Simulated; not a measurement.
Method: DFT PBE, scalar-relativistic, plane waves, PAW. All cells share a 420 eV cutoff and Γ-centred k meshes spaced about 0.3 Å⁻¹ or finer (0.25 for metals, 2π included). No spin polarisation.

A search over trial structures of RbZr₂Si₃ gave this relaxed cell.

```
Rb Zr Si
1.0
     4.75841   -1.87617    0.00000
     4.75841    1.87617    0.00000
    -3.83103    0.00000    8.77245
Rb Zr Si
1 2 3
Direct
  0.81216 0.81216 0.43466
  0.38064 0.38064 0.05703
  0.58785 0.58785 0.85286
  0.23244 0.23244 0.72032
  0.10706 0.10706 0.08450
  0.87985 0.87985 0.85063
```

**Question.** Is it a true minimum?

**Answer.** As far as tested, yes. The phonons on a 2×2×1 q mesh of the computed 6-atom cell show no imaginary mode. (Phonon run: 10×10×4 k mesh, Gaussian smearing of 0.10 eV.) After random moves of the atoms it relaxes back. The optical modes at Γ run from 47 to 440 cm⁻¹. Around Rb lie 6 Si at 3.64–3.84 Å, 2 Rb at 3.75 Å and 5 Zr at 4.25–4.35 Å; around Zr on its first site lie 5 Si at 2.72–2.79 Å, 1 Si at 2.96 Å, 3 Zr at 3.28–3.29 Å, 2 Zr at 3.75 Å and 3 Rb at 4.25–4.35 Å; Zr on its second site is surrounded by 7 Si at 2.72–2.90 Å, 1 Si at 3.10 Å, 3 Zr at 3.28–3.29 Å, 2 Zr at 3.75 Å and 2 Rb at 4.25 Å; around Si on its first site lie 2 Si at 2.38 Å, 4 Zr at 2.90–3.10 Å, 3 Rb at 3.64–3.84 Å and 2 Si at 3.75 Å; 2 more sites not described.

Phonons of metals hang on the k mesh and the smearing.

Wall-clock times, where recorded: PBE cell relaxation (6 atoms), 3.8 min on one thread; PBE phonon run, 25 min on 3 threads. They ran on Arm Neoverse V1. Launch command of the longer: `dft run input.yaml --threads 3 --pin off --max-ram 7680MiB --backend cpu --events-out ev --progress --plain --runs-dir out`. The times give a sense of scale, and aren't a controlled comparison. The hosts were shared, so the times are rough. The program was a development build.
